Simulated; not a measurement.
How far is this Al₆CoNi₅ from the hull?

These are results of DFT PBE, scalar-relativistic, plane waves, PAW, not measurements. All cells share a 420 eV cutoff and Γ-centred k meshes spaced at most about 0.3 Å⁻¹ (about 0.25 or finer for metals, 2π included). Cells run with spin keep no moment; the others have no spin polarisation.

The zero of energy is the elements' standard structures at the same level; no fitted shifts are applied.

All energies are static (0 K, no zero-point motion). The k mesh leaves some 4 meV/atom of noise in the energy of each metallic cell.

The competitors are the elements and 19 reference phases of this chemical system (from databases or known types, among them Al2CoNi, Al2Ni3, Al3Co, Al3Ni, Al3Ni2, Al3Ni5, Al4Ni3, Al5Co2), relaxed at the same level; some compounds that the Crystallography Open Database lists (Al13Co4) aren't among them, so the margin is a lower bound.

The candidate was reached from: Ni/Co ordered on a cell of AlNi.

```cif
data_structure
_symmetry_space_group_name_H-M 'P 1'
_symmetry_Int_Tables_number 1
_cell_length_a 4.0731
_cell_length_b 4.0731
_cell_length_c 8.7069
_cell_angle_alpha 90.000
_cell_angle_beta 90.000
_cell_angle_gamma 90.000
_cell_volume 144.45
loop_
_atom_site_label
_atom_site_type_symbol
_atom_site_fract_x
_atom_site_fract_y
_atom_site_fract_z
_atom_site_occupancy
Al1 Al 0.00000 0.50000 0.16518 1
Al2 Al 0.00000 0.50000 0.50000 1
Al3 Al 0.00000 0.50000 0.83482 1
Al4 Al 0.50000 0.00000 0.16518 1
Al5 Al 0.50000 0.00000 0.50000 1
Al6 Al 0.50000 0.00000 0.83482 1
Co1 Co 0.00000 0.00000 0.00000 1
Ni1 Ni 0.00000 0.00000 0.33101 1
Ni2 Ni 0.00000 0.00000 0.66899 1
Ni3 Ni 0.50000 0.50000 0.00000 1
Ni4 Ni 0.50000 0.50000 0.33354 1
Ni5 Ni 0.50000 0.50000 0.66646 1
```

The lowest competing mixture at this composition:

```tsv
phase	space group	source	share of atoms	ΔE_f (eV/atom)
AlCo	Pm-3m (No. 221)	Materials Project	0.1667	-0.592
AlNi	P4/mmm (No. 123)	Materials Project	0.8333	-0.653
```

**Question.** What are the hull's energy here, the candidate's formation energy and its margin?

**Answer.** The hull lies at -0.643 eV/atom, the weighted sum of the last column. The candidate has -0.630 eV/atom, which is at least 13 meV/atom above it. The candidate matches no cell in the subsets of the Crystallography Open Database and the Materials Project at hand. Checks: no imaginary mode on a 2×2×1 q mesh.
